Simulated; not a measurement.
# ZnCdS2: the cost of one run

Code: an electronic-structure code. PAW datasets, plane waves, zero pressure. No spin polarisation. The prototype was imposed, so other structures may be more stable.

### Step 1. The cell

This is the cell as the run starts from it, not yet at rest; its lengths are not the crystal's.

The symmetry is R3m (No. 160, trigonal); a = 3.753 Å, c = 18.385 Å in the conventional setting, 18.69 Å³ an atom. Near Zn stand 4 S at 2.30 Å; near Cd stand 4 S at 2.30 Å; near S stand 3 Zn at 2.30 Å and 1 Cd at 2.30 Å; near S stand 3 Cd at 2.30 Å and 1 Zn at 2.30 Å.

The structure in full:

```
CELL_PARAMETERS angstrom
1.87639 1.08333 6.12827
-1.87639 1.08333 6.12827
0.00000 -2.16667 6.12827
ATOMIC_POSITIONS crystal
Zn 0.00000 0.00000 0.00000
Cd 0.50000 0.50000 0.50000
S 0.37500 0.37500 0.37500
S 0.87500 0.87500 0.87500
```

### Step 2. PBE: cell and atoms

Input file input.yaml:

```yaml
crystal:
  lattice:
    - [1.8763907926, 1.0833347292, 6.1282666667]
    - [-1.8763907926, 1.0833347292, 6.1282666667]
    - [0.0, -2.1666694585, 6.1282666667]
  atoms:
    - { symbol: Zn, position: [1.0, 0.0, 0.0] }
    - { symbol: Cd, position: [0.5, 0.5, 0.5] }
    - { symbol: S, position: [0.375, 0.375, 0.375] }
    - { symbol: S, position: [0.875, 0.875, 0.875] }
kpoints:
  mp_grid: { grid: [8, 8, 8] }
hamiltonian:
  xc: pbe
scf:
  occupations: { method: fermi_dirac, width: 0.02 }
relax:
  f_tol: 0.005
  cell: {}
```

Run with:

```
$ dft run input.yaml --threads 2 --pin off --max-ram 2211MiB --backend cpu --events-out ev --progress --plain --runs-dir out
```

**Question.** How long does this run take on 2 threads of Arm Neoverse N1, shared host, and how much memory does it need?

About 87 s, with a peak of 0.44 GiB.
